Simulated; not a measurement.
Free-standing sheet of ZnO (a trial structure of the antiPbO type):

```yaml
crystal:
  lattice:
    - [3.88612, 0.00000, 0.00000]
    - [0.00000, 3.88612, 0.00000]
    - [0.00000, 0.00000, 30.00000]
  periodic: [true, true, false]
  atoms:
    - { symbol: Zn, position: [0.00000, 0.00000, 0.50000] }
    - { symbol: Zn, position: [0.50000, 0.50000, 0.50000] }
    - { symbol: O, position: [0.00000, 0.50000, 0.51794] }
    - { symbol: O, position: [0.50000, 0.00000, 0.48206] }
```

The calculation used DFT PBE+D3(BJ), scalar-relativistic, plane waves, PAW. Cutoff 420 eV; k points 8×8×1 on the computed 4-atom cell (Γ-centred); Gaussian smearing, width 0.02 eV; no spin polarisation. No periodic images along c.

Without a field its gap is 1.93 eV.

Q: An external electric field is applied along +c with the atoms held. How do the gap, the energy and the largest force respond?

A:
| field (V/Å) | gap | ΔE (meV/cell) | largest force (eV/Å) |
| --- | --- | --- | --- |
| -0.20 | 1.95 eV | -4.1 | 0.068 |
| +0.10 | 1.96 eV | -1.0 | 0.034 |
| +0.20 | 1.95 eV | -4.1 | 0.068 |
| +0.35 | 1.94 eV | -12.6 | 0.120 |

Cost: 5 runs of about 2.9 core-minutes in all, on Intel Xeon Platinum 8375C (Ice Lake), Intel Xeon 6975P-C (Granite Rapids) (shared hosts).